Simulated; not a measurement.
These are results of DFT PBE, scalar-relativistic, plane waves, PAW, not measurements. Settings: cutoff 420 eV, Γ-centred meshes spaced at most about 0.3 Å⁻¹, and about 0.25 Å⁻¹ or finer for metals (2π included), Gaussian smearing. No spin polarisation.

All energies are static (0 K, no zero-point motion).

Compare these two cells of MgSi3N, each relaxed at this level.

A.

```
Mg Si N
1.0
     4.19795    0.00000    0.00000
     0.00000    4.19795    0.00000
     0.00000    0.00000    4.06952
Mg Si N
1 3 1
Direct
  0.00000 0.00000 0.98899
  0.00000 0.50000 0.47884
  0.50000 0.00000 0.47884
  0.50000 0.50000 0.12986
  0.50000 0.50000 0.69608
```

B.

```
Mg Si N
1.0
     4.99170    0.00000    0.00000
    -2.49585    4.32294    0.00000
     0.00000    0.00000    3.98907
Mg Si N
1 3 1
Direct
  0.00000 0.00000 0.00000
  0.50000 0.00000 0.50000
  0.00000 0.50000 0.50000
  0.50000 0.50000 0.50000
  0.00000 0.00000 0.50000
```

Question: Which form is favoured at zero pressure, and by what margin per atom?

Answer: A is lower, by 219 meV/atom. A has space group P4mm (No. 99), 14.3 Å³/atom and no gap on its mesh; B has space group P6/mmm (No. 191), 17.2 Å³/atom and no gap. Counting Mg or Si atoms around N (for each partner element, those within 1.25 times its shortest distance or 1.15 times the sum of covalent radii, where it is the nearest in units of that sum or under 1.3), A has N 1 and B has N 2. A and B both hold Si–Si nets. The denser one is the lower, and pressure would at first widen the difference. Even the lower one lies +0.50 eV/atom against the reference forms of the elements (uncorrected), so neither is stable at this level. Both come from invented guesses. Shaken at random and relaxed again, B falls into a cell with space group Pm (No. 6), 0.76 eV/atom lower and the lowest form computed, so it is a saddle point or a shallow minimum.

Cells without such a test can be saddle points. Some structure types and database cells were kept out of the candidates from the start, so a known form may be missing.
